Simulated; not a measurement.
A relaxed cell of Sc2PdBr6 against its rivals

Atoms and cell were relaxed at zero pressure (-6.2 % in volume from the start). The relaxed cell:

```yaml
crystal:
  lattice:
    - [0.00000, 4.90662, 4.90662]
    - [4.90662, 0.00000, 4.90662]
    - [4.90662, 4.90662, 0.00000]
  atoms:
    - { symbol: Pd, position: [0.00000, 0.00000, 0.00000] }
    - { symbol: Br, position: [0.74085, 0.25915, 0.25915] }
    - { symbol: Br, position: [0.25915, 0.74085, 0.25915] }
    - { symbol: Br, position: [0.25915, 0.74085, 0.74085] }
    - { symbol: Br, position: [0.74085, 0.25915, 0.74085] }
    - { symbol: Br, position: [0.25915, 0.25915, 0.74085] }
    - { symbol: Br, position: [0.74085, 0.74085, 0.25915] }
    - { symbol: Sc, position: [0.25000, 0.25000, 0.25000] }
    - { symbol: Sc, position: [0.75000, 0.75000, 0.75000] }
```

Space group Fm-3m (No. 225); conventional cell a = 9.813 Å, b = 9.813 Å, c = 9.813 Å, α = 90.00°, β = 90.00°, γ = 90.00°.

Method: PBE, PAW datasets, plane waves to 420 eV, 6×6×6 Γ-centred mesh, methfessel-paxton occupations of width 0.131 eV. Spin: none; no U, no spin-orbit coupling.

Problem. Where does it lie against the elements?

Solution. -0.376 eV an atom at 0 K against the elements' lowest computed crystals and the free molecules of gases, with no empirical correction.

Problem. Is it stable against splitting into other phases?

Solution. Among the phases that we computed and relaxed alike, the lowest mixture with other formulas is 11 % Pd + 89 % ScBr$_{3}$ (shares of atoms). The cell lies 1112 meV an atom above it, so it would gain by splitting into them.

The start was: a known structure type with other elements put in, at an estimated volume. An invented cell need not be a known compound.

Caveats: differences under 20 meV an atom lie within the error of meshes and cutoff; no moments were allowed, so a magnetic state may lie lower; the relaxation keeps the start's symmetry, so a distorted cell may lie lower; a metal without spin among anions, where moments or a distortion may lower the energy.

Run time: the run behind this (9 atoms in its input) needed 66 s on 2 threads of Arm Neoverse V2. Command: `dft run input.yaml --threads 2 --pin off --max-ram 3584MiB --backend cpu --events-out ev --progress --plain --runs-dir out`. The host was shared, and the program was a development build.
